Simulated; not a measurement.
MgSe built on the rocksalt prototype, relaxed with r2SCAN. It is cubic, Fm-3m (No. 225); conventional cell a = 5.473 Å, 20.49 Å³ an atom. Mg has 6 Se at 2.74 Å; Se has 6 Mg at 2.74 Å.

The axes x, y and z are those of this cell:
```xyz
2
Lattice="0.0000 2.7363 2.7363 2.7363 0.0000 2.7363 2.7363 2.7363 0.0000" Properties=species:S:1:pos:R:3 pbc="T T T"
Mg    0.0000    0.0000    0.0000
Se    2.7363    2.7363    2.7363
```

Unstrained: With PBE the valence top lies at Γ and the conduction bottom at X, 1.805 eV higher; the smallest vertical gap, at Γ, is 2.529 eV. r2SCAN gives an indirect gap of 2.477 eV, from Γ to X; the least direct gap is 3.438 eV at Γ. HSE06 gives an indirect gap of 2.656 eV, from Γ to X; the least direct gap is 3.525 eV at Γ. Meshes: PBE 8×8×8, r2SCAN 8×8×8, HSE06 6×6×6. Strains are changes of length per length, and xy shears are angles. After each strain the atoms were relaxed again with r2SCAN within the symmetry that the strain leaves, so tilts or polar shifts that break it weren't tested; points keep the names that they have in the unstrained zone. (Simulation; spin polarisation is off.)

Question: Apply xy shear, engineering strain (angle) +1.98 %. How far does the gap move, against the unstrained cell?

Answer: PBE: the gap goes from 1.805 to 1.699 eV (-0.106 eV); with r2SCAN the top three valence levels at Γ, degenerate before, become 1+1+1 from the top over 195 meV. r2SCAN: the gap goes from 2.477 to 2.366 eV (-0.111 eV). HSE06: the gap goes from 2.656 to 2.545 eV (-0.111 eV). The r2SCAN energy rises by 1.2 meV an atom.

Question: Apply uniaxial +5.07 % along x, other directions held. How far does the gap move, against the unstrained cell?

Answer: PBE: the gap goes from 1.805 to 1.530 eV (-0.275 eV); with r2SCAN the top three valence levels at Γ, degenerate before, become 1+2 from the top over 219 meV. r2SCAN: the gap goes from 2.477 to 2.194 eV (-0.283 eV). HSE06: the gap goes from 2.656 to 2.349 eV (-0.307 eV). The r2SCAN energy rises by 16.9 meV an atom.

Question: One strain changed the r2SCAN stress by xx -2.16, yy -2.16, zz -2.16, xy +1.09, xz +1.09, yz +1.09 GPa (compression positive) and the gap by -0.287 eV (PBE), -0.300 eV (r2SCAN), -0.306 eV (HSE06). Which kind of strain was it, and roughly how large?

Answer: Epitaxial +2.42 % in the plane normal to [111], free normal strain -1.26 %. The pattern of the stress gives the kind; the size needs the stiffness, so it is an estimate.

The runs are scalar-relativistic, without spin-orbit coupling.

The meshes of the hybrids are coarse, so their gaps aren't converged to the digits shown.

The splittings at Γ are without spin-orbit coupling, which regroups them where it is of like size or larger.

Wall time of the runs with 2 atoms in the input: PBE single point (4 runs), 0.98 to 2.7 s each; r2SCAN single point (4 runs), 2.1 to 5.4 s each; HSE06 single point (4 runs), 49 to 54 s each. They ran on 2 to 4 threads of Arm Neoverse V1 (where recorded). Launch command of the longest: `dft run input.yaml --threads 4 --pin off --max-ram 3686MiB --backend cpu --events-out ev --progress --plain --runs-dir out`. The times give a sense of scale, and aren't a controlled comparison. Some hosts were shared with other jobs. The program was a development build.
